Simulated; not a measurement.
## Structure search for Zn4S

The calculation used DFT PBE, scalar-relativistic, plane waves, PAW. All cells share a 420 eV cutoff and Γ-centred k meshes spaced at most about 0.3 Å⁻¹ (about 0.25 or finer for metals, 2π included). No spin polarisation.

Energies over the elements count from the elements' standard structures at the same level, with no fitted energy shifts.

All energies are static (0 K, no zero-point motion). Larger cells and other orderings weren't all tried, so the list isn't exhaustive. The reference form of S is held partly by dispersion forces, which this level lacks.

Invented guesses were relaxed alike, and ends that match in structure were merged. ΔE counts from the first row. Coordination counts Zn atoms around S (those within 1.25 times the shortest such distance or 1.15 times the sum of covalent radii; a plus sign parts nearer from farther groups; the shortest distance is added where it is long for a bond). The ends were matched against large subsets of the Crystallography Open Database and the Materials Project, so a missing match doesn't prove that a structure is unreported.

| # | reached from | type and space group | atoms | Å³/atom | coordination | ΔE (meV/atom) | gap on mesh (eV) | in databases |
| --- | --- | --- | --- | --- | --- | --- | --- | --- |
| 1 | random cell | P-43m (No. 215) | 5 | 18.2 | S 4 | 0 | 0.00 | no match |
| 2 | random cell | P4/mmm (No. 123) | 5 | 19.5 | S 8 | 63 | 0.00 | no match |
| 3 | random cell | Im-3m (No. 229) | 5 | 19.5 | S 8 | 308 | 0.00 | no match |
| 4 | SO4 type (F-43m) | F-43m (No. 216) | 5 | 37.3 | S 4 | 376 | 0.00 | no match |
| 5 | Mn4N type (Pm-3m) | Pm-3m (No. 221) | 5 | 21.0 | S 12+8 from 3.3 Å | 424 | 0.00 | no match |

The lowest: Space group P-43m (No. 215), cubic, a = 4.495 Å. Zn is surrounded by 1 S at 2.31 Å and 3 Zn at 2.58 Å; around S lie 4 Zn at 2.31 Å. Its energy over the elements is +0.01 eV/atom. The formation energy is too near zero to say whether this cell lies below the elements. An observed structure of this formula, if there is one, may be missing.

```cif
data_structure
_symmetry_space_group_name_H-M 'P-43m'
_symmetry_Int_Tables_number 215
_cell_length_a 4.4950
_cell_length_b 4.4950
_cell_length_c 4.4950
_cell_angle_alpha 90.000
_cell_angle_beta 90.000
_cell_angle_gamma 90.000
_cell_volume 90.82
loop_
_atom_site_label
_atom_site_type_symbol
_atom_site_symmetry_multiplicity
_atom_site_Wyckoff_symbol
_atom_site_fract_x
_atom_site_fract_y
_atom_site_fract_z
_atom_site_occupancy
Zn1 Zn 4 e 0.29688 0.29688 0.29688 1
S1 S 1 a 0.00000 0.00000 0.00000 1
```

The second: Space group P4/mmm (No. 123), tetragonal, a = 5.363 Å, c = 3.393 Å. Zn has 2 Zn at 2.52 Å, 2 S at 2.63 Å and 2 Zn at 2.84 Å; S has 8 Zn at 2.63 Å and 2 S at 3.39 Å. Counting Zn atoms around S, the first has S 4 and the second has S 8. Cells relaxed within their symmetry can be saddle points. Some structure types and database cells were kept out of the candidates from the start, so a known form may be missing.

The most favourable cell found keeps sulfur in a tetrahedron of zinc, with Zn–S distances close to those in zinc blende, while the zinc atoms also stay in metallic contact with one another. Sulfur needs only two electrons to fill its valence shell, so most of the zinc 4s electrons remain in Zn–Zn bonding states, in keeping with the absence of a gap. Coordination alone doesn't set the order: the F-43m cell also has fourfold sulfur but lies 376 meV/atom higher, and its far larger volume suggests that it loses much of the Zn–Zn cohesion. In the P4/mmm cell, eight long Zn–S contacts at 2.63 Å probably replace four strong, directional bonds at a moderate cost.

Near balance with the elements is a weak test here. ZnS has a strongly negative formation energy, so a zinc-rich sulfide with almost none should separate into ZnS and zinc metal. The P-43m cell is therefore best read as the preferred arrangement among those tried at this composition, not as a likely equilibrium compound.
